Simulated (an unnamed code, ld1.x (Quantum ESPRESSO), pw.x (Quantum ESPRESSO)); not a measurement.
## Equation-of-state test of one PAW potential (rubidium (Rb))

```json
{"Element": "Rb", "Generator": "ld1.x (Quantum ESPRESSO) 7.5", "Type": "PAW", "Functional": "LDA (PW92)", "Relativity": "scalar-relativistic", "Frozen core": "[Ar] 3d10", "Valence charge": "9", "Reference configuration": "4s2 4p6 5s1 5p0", "Partial waves": "4s (bound): rcut 1.90, rcutus 2.40 bohr; 5s (bound): rcut 1.90, rcutus 2.40 bohr; 4p (bound): rcut 2.45, rcutus 2.95 bohr; 5p (bound, empty): rcut 2.45, rcutus 2.95 bohr; 4d channel at 0.3 Ry: rcut 2.60, rcutus 2.80 bohr", "Local potential": "all-electron potential smoothed inside 2.90 bohr (lloc = -2)", "Core correction": "a·sin(br)/r model core inside 1.45 bohr", "Augmentation charge": "PSQ, inside the norm-conserving radii"}
```

Atomic tests: cutoffs needed: 10 Ry and 18 Ry (the cutoffs (Ry, on a coarse ladder) from which the occupation-weighted sum of valence levels, in a spherical-Bessel basis at the reference potential, stays within 10 and 1 mRy of its value at 400 Ry); ghost test: no extra level below or beside the all-electron valence levels (s, p, d, f tested) (spherical-Bessel basis up to 400 Ry, 20 bohr box); configuration tests: test run stopped at test 5 of 7 (negative rho), 1 before it not solved.

Crystal test: bcc Rb in pw.x 7.5, no spin, 9³ k-points, Fermi–Dirac smearing 0.01 Ry, cutoffs 40/320 Ry. The reference is all-electron LAPW (unnamed code) with the same functional, mesh and smearing; V0 and B0 come from Birch–Murnaghan fits to the pressures at five volumes. Errors are pseudo minus all-electron; Δ is the rms difference of the E(V) curves that follow from these fits, minima aligned, over ±6 % about the mean V0. Mesh and smearing are coarse, so the numbers serve the comparison and aren't converged zero-temperature values; the lattice is a test structure that the element need not adopt.

| V (Å³/atom) | P all-electron (GPa) | P pseudo (GPa) |
| --- | --- | --- |
| 74.012 | 0.19 | 0.20 |
| 75.959 | 0.08 | 0.09 |
| 77.907 | -0.01 | -0.00 |
| 79.855 | -0.09 | -0.08 |
| 81.802 | -0.16 | -0.16 |

All-electron: a0 = 5.376 Å (V0 = 77.71 Å³/atom), B0 = 3.5 GPa.

Pseudopotential: mean pressure error (GPa): +0.01; a0 (Å): 5.380; a0 error (%): +0.07; B0 error (%): -0.3; Δ (meV/atom): 0.1. Atomic configuration tests: test run stopped at test 5 of 7 (negative rho), 1 before it not solved.

Question: At the middle volume, how do free energy and pressure move when the wave cutoff is lowered (ecutrho held at 320 Ry)?

Answer:

```tsv
cutoff (Ry)	shift of F (meV/atom)	shift of P (GPa)
18	+5.5	-0.03
24	+1.6	-0.01
32	+0.4	-0.01
```

The run at the middle volume (35 k-points, 7 iterations) took about 15 s on one core of a shared host (Neoverse-V1, 32 threads, 247 GiB, load 18).
